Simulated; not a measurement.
The calculation used DFT PBE, scalar-relativistic, plane waves, PAW. Settings: cutoff 420 eV, Γ-centred meshes spaced at most about 0.3 Å⁻¹ (2π included), Gaussian smearing. No spin polarisation.

These are static total energies at zero pressure.

Compare these two cells of Si2GeC3, each relaxed at this level.

1.

```cif
data_structure
_symmetry_space_group_name_H-M 'P6_3mc'
_symmetry_Int_Tables_number 186
_cell_length_a 3.1483
_cell_length_b 3.1483
_cell_length_c 15.4589
_cell_angle_alpha 90.000
_cell_angle_beta 90.000
_cell_angle_gamma 120.000
_cell_volume 132.70
loop_
_atom_site_label
_atom_site_type_symbol
_atom_site_symmetry_multiplicity
_atom_site_Wyckoff_symbol
_atom_site_fract_x
_atom_site_fract_y
_atom_site_fract_z
_atom_site_occupancy
Si1 Si 2 a 0.00000 0.00000 0.12293 1
Si2 Si 2 b 0.33333 0.66667 0.95980 1
Ge1 Ge 2 b 0.33333 0.66667 0.29233 1
C1 C 2 a 0.00000 0.00000 0.99949 1
C2 C 2 b 0.33333 0.66667 0.16256 1
C3 C 2 b 0.33333 0.66667 0.83787 1
```

2.

```cif
data_structure
_symmetry_space_group_name_H-M 'Cmc2_1'
_symmetry_Int_Tables_number 36
_cell_length_a 9.4302
_cell_length_b 5.4421
_cell_length_c 5.1649
_cell_angle_alpha 90.000
_cell_angle_beta 90.000
_cell_angle_gamma 90.000
_cell_volume 265.06
loop_
_atom_site_label
_atom_site_type_symbol
_atom_site_symmetry_multiplicity
_atom_site_Wyckoff_symbol
_atom_site_fract_x
_atom_site_fract_y
_atom_site_fract_z
_atom_site_occupancy
Si1 Si 8 b 0.83163 0.66510 0.00415 1
Ge1 Ge 4 a 0.00000 0.17000 0.00620 1
C1 C 8 b 0.82685 0.66025 0.37394 1
C2 C 4 a 0.00000 0.17948 0.39262 1
```

Question: Which is lower in energy, and by how much?

Answer: Cell 2 is lower, by 14 meV/atom. Cell 1 has space group P6_3mc (No. 186), 11.1 Å³/atom and a gap of 2.02 eV on its mesh; cell 2 has Si and Ge ordered on wurtzite sites, space group Cmc2_1 (No. 36), 11.0 Å³/atom and a gap of 2.43 eV. In cell 1, Si on its first site has 4 C at 1.91–1.92 Å; around Ge lie 4 C at 1.95–2.01 Å; C on its first site is surrounded by 4 Si at 1.91–1.92 Å; 3 more sites not described. In cell 2, Si is surrounded by 4 C at 1.89–1.91 Å; around Ge lie 4 C at 1.99–2.00 Å; C on a site of symmetry 1 is surrounded by 3 Si at 1.89–1.91 Å and 1 Ge at 2.00 Å; 1 more site not described. Both come from invented guesses.

Kohn–Sham gaps at this level usually fall short of measured ones. Cells relaxed within their symmetry can be saddle points.
